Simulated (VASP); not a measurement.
## VASP 6.6.1 run: AlAs

INCAR

```
SIGMA = 0.02
LREAL = .FALSE.
GGA = PE
ISIF = 2
ISMEAR = -1
IBRION = -1
LCHARG = .FALSE.
LASPH = .TRUE.
LWAVE = .FALSE.
PREC = Accurate
NBANDS = 11
NSW = 0
ENCUT = 520
EDIFF = 1E-7
IVDW = 11
NELM = 120
```

KPOINTS

```
KPOINTS created by Atomic Simulation Environment
0
Gamma
8 8 8
0 0 0
```

POSCAR

```
Al As
 1.0000000000000000
     0.0000000000000000    2.8957031304999998    2.7837825604000002
     2.8957031304999998    0.0000000000000000    2.7837825604000002
     2.8957031304999998    2.8957031304999998    0.0000000000000000
 Al  As
   1   1
Cartesian
  0.0000000000000000  0.0000000000000000  0.0000000000000000
  1.4478515652499997  1.4478515652499997  1.3918912801999999
```

The recommended PBE PAW datasets give the neutral cell 8 valence electrons.

Command

```
mpirun -np 1 vasp_std
```

Q: Predict the outcome of this run.

A: It converged. Results: gap between bands v and c on the k mesh 1.25 eV; least direct gap on the k mesh 1.70 eV; pressure -0.7 GPa. Band v is the last that the valence electrons fill when counted band by band, and c is the next.

OSZICAR

```
N       E                     dE             d eps       ncg     rms          rms(c)
DAV:   1     0.142796231990E+02    0.14280E+02   -0.29207E+03  1298   0.540E+02
DAV:   2    -0.851379722726E+01   -0.22793E+02   -0.21689E+02  1615   0.857E+01
DAV:   3    -0.958696225355E+01   -0.10732E+01   -0.10710E+01  1603   0.187E+01
DAV:   4    -0.959611946098E+01   -0.91572E-02   -0.91567E-02  1534   0.207E+00
DAV:   5    -0.959630064791E+01   -0.18119E-03   -0.18119E-03  1648   0.283E-01    0.314E+00
DAV:   6    -0.940949938797E+01    0.18680E+00   -0.34330E-01  1412   0.209E+00    0.181E+00
DAV:   7    -0.937864513398E+01    0.30854E-01   -0.16323E-01  1481   0.157E+00    0.673E-01
DAV:   8    -0.937922522263E+01   -0.58009E-03   -0.11196E-02  1463   0.489E-01    0.111E-01
DAV:   9    -0.937933063904E+01   -0.10542E-03   -0.43046E-04  1559   0.117E-01    0.623E-02
DAV:  10    -0.937947110212E+01   -0.14046E-03   -0.19171E-04  1467   0.736E-02    0.737E-03
DAV:  11    -0.937947458602E+01   -0.34839E-05   -0.21213E-05  1574   0.193E-02    0.562E-03
DAV:  12    -0.937947461428E+01   -0.28264E-07   -0.20541E-06  1501   0.702E-03    0.181E-03
DAV:  13    -0.937947481780E+01   -0.20352E-06   -0.18154E-07  1574   0.226E-03    0.141E-03
DAV:  14    -0.937947480280E+01    0.14999E-07   -0.28511E-08   818   0.753E-04
   1 F= -.97677420E+01 E0= -.97677420E+01  d E =-.844535E-12
```

On sound settings PBE gives a gap of 1.25 eV on its mesh and a pressure of 0.6 GPa for the intended cell.

The VASP run behind this (2 atoms in its input) needed 22 s of wall time on one MPI rank of Intel Xeon Platinum 8488C. The host was shared, so the time is rough.
